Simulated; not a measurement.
# ThSi2 (AlB2 type): zero-pressure volume and bulk modulus with LDA

Aim: take the cell of ThSi2 (AlB2 type) to zero pressure with LDA, then fit an equation of state.

Method: DFT LDA, scalar-relativistic, plane waves, PAW.

15 further runs of the same task are left out: 15 set aside as unsound or not needed.

## 1. The system as given

Symmetry: P6/mmm, No. 191, hexagonal system. The conventional cell has a = 4.124 Å, b = 4.124 Å, c = 4.150 Å, α = 90.00°, β = 90.00°, γ = 120.00°. Th (site symmetry 6/mmm) is surrounded by 12 Si at 3.16 Å. Around Si (site symmetry -6m2) lie 3 Si at 2.38 Å and 6 Th at 3.16 Å.

Structure file:

```xyz
3
Lattice="4.1243 0.0000 0.0000 -2.0621 3.5717 0.0000 0.0000 0.0000 4.1495" Properties=species:S:1:pos:R:3 pbc="T T T"
Th    0.0000    0.0000    0.0000
Si    0.0000    2.3811    2.0748
Si    2.0621    1.1906    2.0748
```

At PBE, an earlier run found 0.37 GPa for this cell of 20.375 Å³/atom (8×8×6 mesh), metallic.

## 2. At the given cell

input.yaml

```yaml
crystal:
  lattice:
    - [4.1242634315, 0.0, 0.0]
    - [-2.0621317158, 3.5717169035, 0.0]
    - [0.0, 0.0, 4.1495172759]
  atoms:
    - { symbol: Th, position: [0.0, 0.0, 0.0] }
    - { symbol: Si, position: [0.3333333333, 0.6666666667, 0.5] }
    - { symbol: Si, position: [0.6666666667, 0.3333333333, 0.5] }
basis:
  ecutwfc: 420
  ecutrho_ratio: 4
kpoints:
  mp_grid: { grid: [8, 8, 6] }
hamiltonian:
  xc: lda
scf:
  occupations: { method: gaussian, width: 0.05 }
output:
  forces: true
  stress: true
  eigenvalues: true
relax:
  f_tol: 0.02
  max_steps: 40
  cell: { stress_tol: 0.2, fix: [volume] }
```

On the command line:

```sh
$ dft run input.yaml --threads 4 --pin off --max-ram 6144MiB --backend cpu --events-out ev --progress --plain --runs-dir out
```

Output, cut to the lines that bear on the results:

```text
Warning: RAYON_NUM_THREADS=4 ignored (pool sized by the plan → 4); use --threads N
[...]
Pseudopotentials: kind: paw
Pseudopotential: Th, paw, valence charge 12, recommended cutoff 420 eV (normal), Th.paw
Pseudopotential: Si, paw, valence charge 4, recommended cutoff 420 eV (normal), Si.paw
Functional definition: SPW92
[...]
Crystal: 3 atoms, lattice volume = 61.125 Å³
Basis set: ecut = 420 eV, 1177 PW (Γ)
Bands: 14, of which v1, the nominal top of the filled ones, is band 10 counted from 1 (9 counted from 0)
Symmetry: 24 space group operations
Space group: P6/mmm (ITA 191), of the structure as read, at distance tolerance 3.9e-5 Å
k-points: 40 of 384
[...]
SCF iter   1: F=—  HF=-14091.649443 eV  |F-HF|=—  |Δ(HF+E_count)|=         —  Δρ=4.59e-3  dr2=1.10e-2  ethr=1.77e-3  ⟨swp⟩=5.3  Hψ=3203  notcnv=0
[...]
relax step   1: F+E_penalty+E_count = -14091.64511036 eV  Δ(F+E_penalty+E_count) = +0.000e0 eV  max|allowed force component| = 1.604e-16 eV/Å  Δτ_max = 0.0000 Å  P = -4.547 GPa  Ω = 61.125 Å³  fix = [volume]  reactions: volume -4.547 GPa  (7 SCF iters, dr2 threshold 1.00e-7 eV, accepted)
[...]
relax step   2: F+E_penalty+E_count = -14091.64511036 eV  Δ(F+E_penalty+E_count) = -2.110e-10 eV  max|allowed force component| = 1.727e-16 eV/Å  Δτ_max = 0.0000 Å  P = -4.547 GPa  Ω = 61.125 Å³  fix = [volume]  reactions: volume -4.547 GPa  stress off target by 5.17e-2 GPa on what of the [...]
SCF converged after 3 iterations
Free energy (F): -14091.645110 eV
[...]
E sigma→0 (E₀):  -14091.644284 eV
Entropy (-TS):   -0.001652 eV (-0.551 meV/atom)
Fermi energy:    12.923000 eV
[...]
--- Forces (eV/Å), atoms counted from 1 ---
  atom   1  Th    -0.00000000     0.00000000     0.00000000
  atom   2  Si     0.00000000    -0.00000000    -0.00000000
  atom   3  Si    -0.00000000     0.00000000     0.00000000
[...]
--- Stress (GPa, compression-positive) ---
       -4.520869       0.000000      -0.000000
        0.000000      -4.520869      -0.000000
       -0.000000      -0.000000      -4.598382
  P = ⅓ Tr σ = -4.5467 GPa (-45.467 kbar)
--- Band table (eV; the first three rows and the last of 40) ---
  k-point 0: bands = ["-26.5344", "-4.4208", "-4.2239", "-4.2239", "1.2389", "9.5115", "9.5115", "10.9177", "10.9986", "11.0073", "13.3116", "13.3116", "14.7026", "14.7026"]
[...]
--- Relaxed structure (1 steps of the walk, 1 accepted, 1 SCFs on fresh bases) ---
  F+E_penalty+E_count = -14091.64511036 eV   max|allowed force component| = 1.727e-16 eV/Å   (the final SCF, on the basis selected at the relaxed cell)
  cell:  # Å, volume = 61.1253 Å³
    - [4.124263431454862, 2.886758922098631e-11, 0.0]
    - [-2.062131715752431, 3.571716903524657, 0.0]
    - [0.0, 0.0, 4.1495172759]
  atoms:
    - { symbol: Th, position: [0.0, 0.0, 0.0] }
    - { symbol: Si, position: [0.3333333333333334, 0.6666666666666666, 0.5000000000000001] }
    - { symbol: Si, position: [0.6666666666666666, 0.33333333333333326, 0.5000000000000001] }
```

It took 1.8 s on 4 threads of Arm Neoverse V1, shared host; peak memory 0.38 GiB.

The steps of the relaxation:

| step | energy from step 1 (meV/atom) | largest force component (eV/Å) | pressure (GPa) | volume (Å³/atom) |
| --- | --- | --- | --- | --- |
| 1 | 0.0 | 0.000 | -4.55 | 20.375 |
| 2 | 0.0 | 0.000 | -4.55 | 20.375 |

Step 1 is the start. Step 2 repeats the geometry before it on a plane-wave basis chosen anew for the final cell, which leaves the energy as it was.

Result: volume 20.375 Å³/atom, pressure -4.55 GPa, metallic.

## 3. Stepping to 19.758 Å³/atom

input.yaml, as its differences from that of step 2:

```diff
@@ -2,5 +2,5 @@
   lattice:
-    - [4.1242634315, 0.0, 0.0]
-    - [-2.0621317158, 3.5717169035, 0.0]
-    - [0.0, 0.0, 4.1495172759]
+    - [4.0821644579, 0.0, 0.0]
+    - [-2.041082229, 3.535258123, 0.0]
+    - [0.0, 0.0, 4.1071605204]
   atoms:
@@ -23,4 +23,4 @@
 relax:
-  f_tol: 0.02
+  f_tol: 0.04
   max_steps: 40
-  cell: { stress_tol: 0.2, fix: [volume] }
+  cell: { stress_tol: 0.4, fix: [volume] }
```

On the command line:

```sh
$ dft run input.yaml --threads 4 --pin off --max-ram 6144MiB --backend cpu --events-out ev --progress --plain --runs-dir out
```

Output, cut to the lines that bear on the results:

```text
Warning: RAYON_NUM_THREADS=4 ignored (pool sized by the plan → 4); use --threads N
[...]
Pseudopotentials: kind: paw
Pseudopotential: Th, paw, valence charge 12, recommended cutoff 420 eV (normal), Th.paw
Pseudopotential: Si, paw, valence charge 4, recommended cutoff 420 eV (normal), Si.paw
Functional definition: SPW92
[...]
Crystal: 3 atoms, lattice volume = 59.273 Å³
Basis set: ecut = 420 eV, 1177 PW (Γ)
Bands: 14, of which v1, the nominal top of the filled ones, is band 10 counted from 1 (9 counted from 0)
Symmetry: 24 space group operations
Space group: P6/mmm (ITA 191), of the structure as read, at distance tolerance 3.9e-5 Å
k-points: 40 of 384
[...]
SCF iter   1: F=—  HF=-14091.682178 eV  |F-HF|=—  |Δ(HF+E_count)|=         —  Δρ=4.57e-3  dr2=9.96e-3  ethr=1.77e-3  ⟨swp⟩=5.3  Hψ=3240  notcnv=0
[...]
--- Stress (GPa, compression-positive) ---
       -1.091855      -0.000000      -0.000000
       -0.000000      -1.091855      -0.000000
       -0.000000      -0.000000      -1.165381
  P = ⅓ Tr σ = -1.1164 GPa (-11.164 kbar)
--- Band table (eV; the first three rows and the last of 40) ---
  k-point 0: bands = ["-25.9626", "-3.8900", "-3.6627", "-3.6627", "1.5366", "9.8853", "9.8853", "11.2865", "11.4633", "11.5355", "13.7723", "13.7723", "15.2105", "15.2105"]
[...]
--- Relaxed structure (1 steps of the walk, 1 accepted, 1 SCFs on fresh bases) ---
  F+E_penalty+E_count = -14091.67842469 eV   max|allowed force component| = 7.401e-17 eV/Å   (the final SCF, on the basis selected at the relaxed cell)
  cell:  # Å, volume = 59.2725 Å³
    - [4.082164457918862, 2.886758516889958e-11, 0.0]
    - [-2.041082228984431, 3.535258122969232, 0.0]
    - [0.0, 0.0, 4.1071605204]
  atoms:
    - { symbol: Th, position: [0.0, 0.0, 0.0] }
    - { symbol: Si, position: [0.3333333333333334, 0.6666666666666667, 0.5000000000000001] }
    - { symbol: Si, position: [0.6666666666666667, 0.33333333333333337, 0.5000000000000001] }
```

Wall time 1.8 s (4 threads of Arm Neoverse V1, shared host); peak memory 0.38 GiB.

How the relaxation went:

| step | energy from step 1 (meV/atom) | largest force component (eV/Å) | pressure (GPa) | volume (Å³/atom) |
| --- | --- | --- | --- | --- |
| 1 | 0.0 | 0.000 | -1.12 | 19.758 |
| 2 | 0.0 | 0.000 | -1.12 | 19.758 |

Step 1 is the start. Step 2 repeats the geometry before it on a plane-wave basis chosen anew for the final cell, which leaves the energy as it was.

This gives: volume 19.758 Å³/atom, pressure -1.12 GPa, a metal on this mesh.

## 4. Stepping to 19.577 Å³/atom

input.yaml, as its differences from that of step 3:

```diff
@@ -2,5 +2,5 @@
   lattice:
-    - [4.0821644579, 0.0, 0.0]
-    - [-2.041082229, 3.535258123, 0.0]
-    - [0.0, 0.0, 4.1071605204]
+    - [4.0697155229, 0.0, 0.0]
+    - [-2.0348577615, 3.524477029, 0.0]
+    - [0.0, 0.0, 4.0946353576]
   atoms:
@@ -23,4 +23,4 @@
 relax:
-  f_tol: 0.04
+  f_tol: 0.01
   max_steps: 40
-  cell: { stress_tol: 0.4, fix: [volume] }
+  cell: { stress_tol: 0.1, fix: [volume] }
```

On the command line:

```sh
$ dft run input.yaml --threads 4 --pin off --max-ram 6144MiB --backend cpu --events-out ev --progress --plain --runs-dir out
```

Output, cut to the lines that bear on the results:

```text
Warning: RAYON_NUM_THREADS=4 ignored (pool sized by the plan → 4); use --threads N
[...]
Pseudopotentials: kind: paw
Pseudopotential: Th, paw, valence charge 12, recommended cutoff 420 eV (normal), Th.paw
Pseudopotential: Si, paw, valence charge 4, recommended cutoff 420 eV (normal), Si.paw
Functional definition: SPW92
[...]
Crystal: 3 atoms, lattice volume = 58.732 Å³
Basis set: ecut = 420 eV, 1177 PW (Γ)
Bands: 14, of which v1, the nominal top of the filled ones, is band 10 counted from 1 (9 counted from 0)
Symmetry: 24 space group operations
Space group: P6/mmm (ITA 191), of the structure as read, at distance tolerance 3.9e-5 Å
k-points: 40 of 384
[...]
SCF iter   1: F=—  HF=-14091.684107 eV  |F-HF|=—  |Δ(HF+E_count)|=         —  Δρ=4.57e-3  dr2=9.62e-3  ethr=1.77e-3  ⟨swp⟩=5.3  Hψ=3229  notcnv=0
[...]
--- Stress (GPa, compression-positive) ---
        0.022763       0.000000       0.000000
        0.000000       0.022763       0.000000
        0.000000       0.000000      -0.057083
  P = ⅓ Tr σ = -0.0039 GPa (-0.039 kbar)
--- Band table (eV; the first three rows and the last of 40) ---
  k-point 0: bands = ["-25.7904", "-3.7304", "-3.4934", "-3.4934", "1.6274", "9.9986", "9.9986", "11.3978", "11.6049", "11.6941", "13.9115", "13.9115", "15.3633", "15.3633"]
[...]
--- Relaxed structure (1 steps of the walk, 1 accepted, 1 SCFs on fresh bases) ---
  F+E_penalty+E_count = -14091.68033490 eV   max|allowed force component| = 1.850e-16 eV/Å   (the final SCF, on the basis selected at the relaxed cell)
  cell:  # Å, volume = 58.7319 Å³
    - [4.069715522895803, 2.886743579150133e-11, 0.0]
    - [-2.0348577614729013, 3.5244770289892013, 0.0]
    - [0.0, 0.0, 4.0946353576]
  atoms:
    - { symbol: Th, position: [0.0, 0.0, 0.0] }
    - { symbol: Si, position: [0.3333333333333333, 0.6666666666666666, 0.5] }
    - { symbol: Si, position: [0.6666666666666667, 0.3333333333333333, 0.5] }
```

Run time: 1.8 s. Hardware: 4 threads of Arm Neoverse V1, shared host; peak memory 0.37 GiB.

How the relaxation went:

| step | energy from step 1 (meV/atom) | largest force component (eV/Å) | pressure (GPa) | volume (Å³/atom) |
| --- | --- | --- | --- | --- |
| 1 | 0.0 | 0.000 | 0.00 | 19.577 |
| 2 | 0.0 | 0.000 | 0.00 | 19.577 |

Step 1 is the start. Step 2 repeats the geometry before it on a plane-wave basis chosen anew for the final cell, which leaves the energy as it was. The run keeps the 24 symmetry operations that it found, so it can't reach a distortion that breaks them.

In short: volume 19.577 Å³/atom, pressure 0.00 GPa, metallic.

(Continued in part 2 of 2.)
